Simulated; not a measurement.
input.yaml

```yaml
crystal:
  lattice:
    - [2.7880337154, 0.0, 0.0]
    - [0.0, 2.7880337154, 0.0]
    - [0.0, 0.0, 2.7880337154]
  atoms:
    - { symbol: Al, position: [0.0, 0.0, 0.0] }
hamiltonian:
  xc: blyp
  pseudopotentials:
    kind: paw
    paw:
      Al: "pseudopotentials/Al.paw"
basis:
  ecutwfc: 420
  fft_grid_basis: typed
kpoints:
  mp_grid: { grid: [13, 13, 13], shift: [0, 0, 0] }
magnetization:
  spin_polarized: false
scf:
  occupations: { method: fermi_dirac, width: 0.1 }
  lower_state_search: "off"
output:
  stress: true
```

Terminal output

```
Engine: dft, aarch64-unknown-linux-gnu
Pseudopotentials: kind: paw
Pseudopotential: Al, paw, valence charge 3, recommended cutoff 420 eV (normal) 
Functional definition: BLYP
  parameter beta = 0.0042
  parameter a = 0.04918
  parameter b = 0.132
  parameter c = 0.2533
  parameter d = 0.349
  exchange = b88_x(beta = beta)
  correlation = lyp_c(a = a, b = b, c = c, d = d)
Crystal: 1 atoms, lattice volume = 21.672 Å³
Basis set: ecut = 420 eV, 437 PW (Γ), exchange–correlation on 40×40×40 points (8 copies of the dense FFT grid, shifted against one another)
Bands: 6, of which v1, the nominal top of the filled ones, is band 2 counted from 1 (1 counted from 0)
Symmetry: 48 space group operations
Space group: Pm-3m (ITA 221), of the structure as read, at distance tolerance 2.8e-5 Å
k-points: 84 of 2197
Non-local potential: Al, projectors of the file, l = 0: 2, l = 1: 2, l = 2: 1
PAW form: soft (Blöchl's): semilocal exchange-correlation on the pseudo side does not see the compensation charge
PAW frozen core: Al, regenerated for the run's functional, and the local potential with it (the file was generated under x = pbe(κ = 0.804, μ = 0.2195149727645171), c = pbe(β = 0.06672455060314922))
PAW one-centre angular grid: Al, 110 points (default); XC on 64 Gauss nodes
Initial density: superposition of atomic densities (neutral atoms: chi_scale 0, normalization atom), corrected by the library's trained network
Initial wavefunctions: pseudopotential atomic-orbital guess
Functional: x = b88, c = lyp
SCF iter   1: F=—  HF=-540.331938 eV  |F-HF|=—  |Δ(HF+E_count)|=         —  Δρ=3.94e-3  dr2=5.32e-3  ethr=1.77e-3  ⟨swp⟩=4.9  Hψ=4615  notcnv=0
SCF iter   2: F=—  HF=-540.330391 eV  |F-HF|=—  |Δ(HF+E_count)|=   1.55e-3  Δρ=1.66e-3  dr2=9.34e-4  ethr=1.77e-4  ⟨swp⟩=1.0  Hψ=1176  notcnv=0
SCF iter   3: F=—  HF=-540.330083 eV  |F-HF|=—  |Δ(HF+E_count)|=   3.08e-4  Δρ=5.60e-5  dr2=8.65e-7  ethr=3.11e-5  ⟨swp⟩=1.9  Hψ=621  notcnv=0
SCF iter   4: F=—  HF=-540.330082 eV  |F-HF|=—  |Δ(HF+E_count)|=   8.32e-7  Δρ=6.78e-6  dr2=5.19e-9  ethr=2.88e-8  ⟨swp⟩=2.1  Hψ=647  notcnv=0
iter 5 did not close the SCF: its close was put off for the readings that it lacked (scf_convergence_deferred on its scf_iter line)
SCF iter   5: F=-540.330082 eV  HF=-540.330082 eV  |F-HF|=1.08e-10  |Δ(HF+E_count)|=   2.95e-8  Δρ=4.74e-7  dr2=3.16e-11  ethr=1.73e-10  ⟨swp⟩=2.0  Hψ=638  notcnv=0
SCF iter   6: F=-540.330082 eV  HF=-540.330082 eV  |F-HF|=3.41e-13  |Δ(HF+E_count)|=  1.31e-10  Δρ=2.49e-8  dr2=1.40e-13  ethr=1.05e-12  ⟨swp⟩=1.0  Hψ=1389  notcnv=0
SCF 1 converged in 6 iterations: F = -540.330082 eV  dr2 = 1.40e-13
SCF converged after 6 iterations
Free energy (F): -540.330082 eV
Harris-Foulkes:  -540.330082 eV  (|F-HF|=3.41e-13)
Internal energy: -540.308848 eV  (E = F + TS)
E sigma→0 (E₀):  -540.319465 eV
Entropy (-TS):   -0.021234 eV (-21.234 meV/atom)
Fermi energy:    5.440823 eV
--- Per-component energies (eV) ---
  E_band       = 5.617873
  E_kinetic    = 20.388006
  E_local      = 2.213637  (includes V_loc(G=0)·N_el)
  E_nonlocal   = 11.560950
  E_hartree    = 0.639992
  E_xc         = -37.348582
  E_vxc        = -25.802315  (∫ρ·V_xc dr)
  E_paw        = -471.831541  (= ΣΔE_a)
  E_vpaw       = -4.022385  (= ΣTr[D̂ρ^β])
  E_aug_tail   = -0.000003  (compensation charges beyond the density's cutoff)
  E_ewald      = -65.943374
  E_core_change = 0.012067  (= ΣΔE_core)
  E_smearing   = -0.021234  (= −TS)
  E_closure    = 0.000000  (closes the sum)
  Σ components = -540.330082   (vs F -540.330082, Δ=0.00e0)
--- Stress (GPa, compression-positive) ---
       -0.056145      -0.000000       0.000000
       -0.000000      -0.056145      -0.000000
        0.000000      -0.000000      -0.056145
  P = ⅓ Tr σ = -0.0561 GPa (-0.561 kbar)
```

Time and hardware: the BLYP equation of state behind this needed 0.56 s of wall time on 2 threads of Arm Neoverse V1. The host was shared with other jobs. The program was a development build.
